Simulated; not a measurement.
**C: a single-point run**

Wanted: a converged single-point run for C, and a check of what comes out. The structure is shown as the input types it.

Program: an electronic-structure code. Level of theory: density functional or hybrid calculation with the settings of its input, plane waves (as first typed). These are calculated values, not measurements.

2 further runs of the same task are left out: 1 for a known fault of the program, 1 that didn't finish.

### Step 1. Starting point

The structure is cubic, space group Fd-3m (No. 227). Conventional cell: a = 3.560 Å, b = 3.560 Å, c = 3.560 Å, α = 90.00°, β = 90.00°, γ = 90.00°. Around C (site symmetry -43m) lie 4 C at 1.54 Å.

Coordinates:

```xyz
2
Lattice="0.0000 1.7801 1.7801 1.7801 0.0000 1.7801 1.7801 1.7801 0.0000" Properties=species:S:1:pos:R:3 pbc="T T T"
C     0.0000    0.0000    0.0000
C     0.8901    0.8901    0.8901
```

### Step 2. The calculation

input.yaml

```yaml
crystal:
  lattice:
    - [0.0, 1.7801241426, 1.7801241426]
    - [1.7801241426, 0.0, 1.7801241426]
    - [1.7801241426, 1.7801241426, 0.0]
  atoms:
    - { symbol: C, position: [0.0, 0.0, 0.0] }
    - { symbol: C, position: [0.25, 0.25, 0.25] }
kpoints:
  mp_grid: { grid: [8, 8, 8] }
hamiltonian:
  xc: pbe
scf:
  occupations: { method: fixed }
  n_extra_bands: 4
  convergence: { dr2_threshold: 1.0e-20 }
  max_iter: 53
output:
  forces: true
  stress: true
  eigenvalues: true
```

Command:

```bash
$ dft run input.yaml --threads 4 --pin off --max-ram 3686MiB --backend cpu --events-out ev --progress --plain --runs-dir out
```

Q: Will this input give a usable result? If not, why, and what should change?

This run ends as converged. That alone doesn't make the input a sound one.

Look at the input: scf.convergence.dr2_threshold is 1.0e-20. What could go wrong: threshold needlessly tight. Once met, so tight a threshold does no harm; it costs cycles.

Run again and compare: delete scf.convergence.dr2_threshold (the default then holds).

Of two timed runs behind this (inputs of 2 atoms), the shorter took 0.53 s of wall time and the longer 0.61 s, on 4 threads (processor not recorded). Among them: PBE single point, 0.53 s. The program was a development build.
